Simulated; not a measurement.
## What a trial cell of Be3Se4 relaxes into

All numbers below come from an electronic-structure code, DFT PBE, scalar-relativistic, plane waves, PAW. Cutoff 420 eV, Gaussian smearing, Γ-centred meshes. Cell and atoms relax first on a coarse mesh, the cell is then made exact in the group found at 0.06 to 0.08 Å, and last on a converged mesh; the steps can't lower the symmetry of their start. No spin polarisation.

This trial cell of Be3Se4 was written down by chemical analogy (P-4m2, No. 115). Its size is a guess.

```
Be Se
1.0
     3.63000    0.00000    0.00000
     0.00000    3.63000    0.00000
     0.00000    0.00000    9.80000
Be Se
3 4
Direct
  0.00000 0.00000 0.00000
  0.50000 0.50000 0.26200
  0.50000 0.50000 0.73800
  0.50000 0.00000 0.86900
  0.00000 0.50000 0.13100
  0.50000 0.00000 0.39300
  0.00000 0.50000 0.60700
```

Energies over the elements count from the elements' standard structures at the same level, with no fitted energy shifts.

Question: Which structure results?

Answer: The symmetry stays P-4m2 (No. 115). The volume per atom grows by 8.3 %, from 18.4 to 20.0 Å³. The shortest distance goes from 2.22 Å (Be–Se) to 2.19 Å (Be–Se). The ratio c/a of the conventional cell changes by a factor of 1.15. Conventional cell: a = 3.558 Å, c = 11.047 Å. Be on a site of symmetry -4m2 is surrounded by 4 Se at 2.21 Å; around Be on a site of symmetry 2mm lie 4 Se at 2.19–2.24 Å; around Se on its first site lie 4 Be at 2.21–2.24 Å; Se on its second site is surrounded by 2 Be at 2.19 Å.

```cif
data_structure
_symmetry_space_group_name_H-M 'P 1'
_symmetry_Int_Tables_number 1
_cell_length_a 3.5576
_cell_length_b 3.5576
_cell_length_c 11.0469
_cell_angle_alpha 90.000
_cell_angle_beta 90.000
_cell_angle_gamma 90.000
_cell_volume 139.81
loop_
_atom_site_label
_atom_site_type_symbol
_atom_site_fract_x
_atom_site_fract_y
_atom_site_fract_z
_atom_site_occupancy
Be1 Be 0.00000 0.00000 0.00000 1
Be2 Be 0.50000 0.50000 0.24179 1
Be3 Be 0.50000 0.50000 0.75821 1
Se1 Se 0.50000 0.00000 0.88183 1
Se2 Se 0.00000 0.50000 0.11817 1
Se3 Se 0.50000 0.00000 0.35699 1
Se4 Se 0.00000 0.50000 0.64301 1
```

Question: How does it come out in energy, and is it a metal?

Answer: The formation energy is −0.46 eV/atom and the gap on the 10×10×4 mesh of the 7-atom cell is 0 eV (a metal).

The last run used Gaussian smearing of 0.10 eV. Weakly bound directions are ill-defined at this level, which has no dispersion term. The reference form of Se is held partly by dispersion forces, which this level lacks. A later test with randomly moved atoms came back to the same energy, though modes that don't fit the test's cell weren't probed. Another cell of the same search, in Pmn2_1, lies 56 meV/atom lower, so this cell isn't the stable form at this level.

Timing: 4 of the runs behind this (PBE cell relaxation; inputs of 7 to 14 atoms) took 17 s to 2 min of wall time each, on one thread of Intel Xeon 6975P-C (Granite Rapids). Launch command: `dft run input.yaml --threads 1 --pin off --max-ram 2560MiB --backend cpu --events-out ev --progress --plain --runs-dir out`. The hosts were shared, and the program was a development build.
